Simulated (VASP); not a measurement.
Crystal: Be3C.

```
Be C
1.0
    -1.55679    1.55679    3.41241
     1.55679   -1.55679    3.41241
     1.55679    1.55679   -3.41241
Be C
3 1
Direct
  0.75000 0.25000 0.50000
  0.25000 0.75000 0.50000
  0.50000 0.50000 0.00000
  0.00000 0.00000 0.00000
```

The cell was built by a generator and needn't be a form met in nature.

| Item | Value |
| --- | --- |
| Program | VASP 6.6.1 |
| Task | relaxation of cell and atoms |
| Functional | r2SCAN |
| Dispersion | rVV10 |
| Potentials or basis | VASP PAW PBE potentials, release 64 (Be, C) |
| Cutoff | 600 eV |
| k mesh | 12 × 12 × 12 |
| Occupations | gaussian, width 0.05 eV |
| Spin | no spin polarisation |

At the start: pressure -19.8 GPa; volume 8.27 Å³/atom.

Question: How do energy, volume and symmetry change on relaxing?

Answer: Over 7 steps the energy falls by 90.6 meV/atom and the volume is 6.96 Å³/atom (-15.9 %); space group I4/mmm (No. 139, to 0.05 Å).

Step by step:
```tsv
step	energy change (eV)	largest force (eV/Å)	pressure (GPa)	volume (Å³)
1	0.0000	0.0000	-19.76	33.08
2	-0.3557	0.0000	-2.70	28.43
3	-0.3598	0.0000	-0.19	27.97
4	-0.3598	0.0000	0.36	27.88
5	-0.3620	0.0000	0.37	27.84
6	-0.3623	0.0000	0.39	27.82
7	-0.3623	0.0000	0.38	27.83
```

Final structure:
```cif
data_structure
_symmetry_space_group_name_H-M 'P 1'
_symmetry_Int_Tables_number 1
_cell_length_a 3.8211
_cell_length_b 3.8211
_cell_length_c 3.8211
_cell_angle_alpha 134.626
_cell_angle_beta 134.626
_cell_angle_gamma 66.111
_cell_volume 27.83
loop_
_atom_site_label
_atom_site_type_symbol
_atom_site_fract_x
_atom_site_fract_y
_atom_site_fract_z
_atom_site_occupancy
Be1 Be 0.75000 0.25000 0.50000 1
Be2 Be 0.25000 0.75000 0.50000 1
Be3 Be 0.50000 0.50000 0.00000 1
C1 C 0.00000 0.00000 0.00000 1
```

Caveat: the volume moved by over 15 % at a fixed basis, so the end points are rough; the PAW data sets were made with another functional, which shifts forces and pressure a little; pairwise dispersion overbinds metals, which lowers pressure and volume.

Timing: the VASP run behind this (4 atoms in its input) took 30 min (wall time) on one MPI rank of AMD EPYC 7R43 (Zen 3). Launch command: `mpirun -np 1 vasp_std > vasp.out`. The host was shared with other jobs.
